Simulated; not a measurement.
**What a trial cell of CuSi₃ relaxes into**

Level of theory: DFT PBE, scalar-relativistic, plane waves, PAW. Cutoff 420 eV, Γ-centred k mesh, Gaussian smearing, no spin polarisation in the final step.

The start puts CuSi₃ on the BiF3 (D0_3) structure type (Fm-3m, No. 225), with Cu in place of Bi, Si in place of F, at a guessed volume.

```xyz
4
Lattice="0.0000 3.2016 3.2016 3.2016 0.0000 3.2016 3.2016 3.2016 0.0000" Properties=species:S:1:pos:R:3 pbc="T T T"
Si    3.2016    3.2016    3.2016
Si    1.6008    1.6008    1.6008
Si    4.8023    4.8023    4.8023
Cu    0.0000    0.0000    0.0000
```

Cell and atoms relax at zero pressure; the relaxation can't lower the symmetry of the start. After a coarse first stage the cell is made exact in the group found at 0.06 Å.

Formation energies are uncorrected and refer to the elements' standard structures at the same level.

Problem. Which crystal results?

Solution. It keeps Fm-3m (No. 225). The result has the BiF3 (D0_3) structure. Conventional cell: a = 6.102 Å. Si on Wyckoff site b (1 atom of the primitive cell) has 8 Si at 2.64 Å and 6 Cu at 3.05 Å; around Si on Wyckoff site c (2 atoms of the primitive cell) lie 4 Cu at 2.64 Å, 4 Si at 2.64 Å and 6 Si at 3.05 Å; around Cu lie 8 Si at 2.64 Å and 6 Si at 3.05 Å.

Space group Fm-3m (No. 225). a = 6.102 Å, b = 6.102 Å, c = 6.102 Å, α = 90.00°, β = 90.00°, γ = 90.00°
| atom | site | symmetry | x | y | z |
| --- | --- | --- | --- | --- | --- |
| Si | 4b | m-3m | 0.5000 | 0.0000 | 0.0000 |
| Si | 8c | -43m | 0.2500 | 0.7500 | 0.7500 |
| Cu | 4a | m-3m | 0.0000 | 0.0000 | 0.0000 |

Problem. What are its volume, energy, density and gap?

Solution. The volume per atom is 14.20 Å³. The density is 4.32 g/cm³ and the energy over the elements is 0.46 eV/atom. The gap on the 14×14×14 mesh is 0 eV (a metal).

The final run used a 14×14×14 mesh on its 4-atom cell and 0.10 eV smearing. The k mesh leaves about 4 meV/atom of noise in metals. Symmetry constrained the relaxation, so the result can be a saddle point. The steps took about 30 core-seconds in all.